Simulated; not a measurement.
# All-electron card of CuF2

```
Cu F
1.0
     3.19258    0.00000    0.00000
    -1.59629    2.76486    0.00000
     0.00000    0.00000    4.96186
Cu F
1 2
Direct
  0.00000 0.00000 0.00000
  0.33333 0.66667 0.18516
  0.66667 0.33333 0.81484
```

Atom numbers follow the list: Cu1, F2, F3.

The cell was built from the CdI2 type and relaxed in the same program, and has space group P-3m1; it needn't be a known or the stable phase.

Levels of theory: DFT, PBE, all-electron LAPW, scalar-relativistic; DFT, PBE, PAW with the program's default frozen-core files, scalar-relativistic.

For LAPW: a Γ-centred 16×16×9 k mesh, Fermi–Dirac smearing of 0.08 eV, basis error target 1 meV/atom, no spin polarisation. PAW takes a cutoff of 420 eV at this cell. The runs share mesh, smearing and spin set-up. Values come from LAPW unless marked.

```json
{
 "Band gap": "none: with an odd electron count and no spin polarisation the bands can't all be full, a metal in this set-up (spin order or a larger cell could open a gap)",
 "Density of states at the Fermi level (0.2 eV bin)": "7.27 states/eV per cell",
 "Löwdin charges (with 0.13 e of the cell spilling out of the atomic basis, so their sizes and signs hang on that basis)": "Cu1 1.30, F2 -0.58 e",
 "Bader charges (from the PAW run)": "Cu1 +1.30, F2 -0.65 e",
 "Volume per atom": "14.60 Å³",
 "Pressure at this cell": "0.03 GPa"
}
```

Timing: of two timed runs behind this (inputs of 3 atoms), the shorter took 25 s of wall time and the longer 72 s, on one thread (processor not recorded). The program was a development build.
